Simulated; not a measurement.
The elements of this relaxed trial crystal are hidden behind letters.

```
lattice vectors (Å)
  -2.4525    2.4525    2.8711
   2.4525   -2.4525    2.8711
   2.4525    2.4525   -2.8711
fractional positions
X 0.0000 0.0000 0.0000
Z 0.7500 0.2500 0.5000
Z 0.2500 0.7500 0.5000
```

These are results of DFT PBE, scalar-relativistic, plane waves, PAW, not measurements. Plane waves to 420 eV, a 14×14×14 mesh through Γ for the 3-atom cell and 0.10 eV Gaussian smearing; no spin polarisation.

```
Space group                                 : I4/mmm (No. 139)
Conventional cell                           : a = 4.905 Å, c = 5.742 Å
Volume per atom                             : 23.03 Å³
Density                                     : 2.38 g/cm³
Formation energy                            : +0.18 eV/atom
Gap on the 14×14×14 mesh of the 3-atom cell : 0 eV (a metal)
```

Energies are uncorrected and count from the elements' standard states at the same level.

Problem. X is a d-block element of period 4 and Z is a p-block element of period 3. Which elements are they?

Solution. X = Sc, Z = Al, so the formula is ScAl2. Density times volume gives a mean mass of 2.38 × 23.03/1.6605 = 33.0 u per atom, and this set has 33.0 u. Among the elements that the hints allow, noble gases aside, only these give it. Sc is surrounded by 8 Al at 2.84 Å; Al is surrounded by 4 Sc at 2.84 Å, 2 Al at 2.87 Å and 4 Al at 3.47 Å.

A structure relaxed within its symmetry needn't be a true minimum. Another cell of ScAl2 relaxed alike, in Fd-3m, lies 0.66 eV/atom lower, so this cell isn't the stable form at this level.

Wall times, where recorded: PBE single point (2 runs, 3 atoms), 0.61 to 2.8 s each; PBE cell relaxation (3 runs, 3 to 6 atoms), 6.6 to 47 s each. They ran on one thread of Intel Xeon 6975P-C (Granite Rapids). Launch command: `dft run input.yaml --threads 1 --pin off --max-ram 2560MiB --backend cpu --events-out ev --progress --plain --runs-dir out`. This isn't a like-for-like benchmark. The hosts were shared with other jobs. The program was a development build.
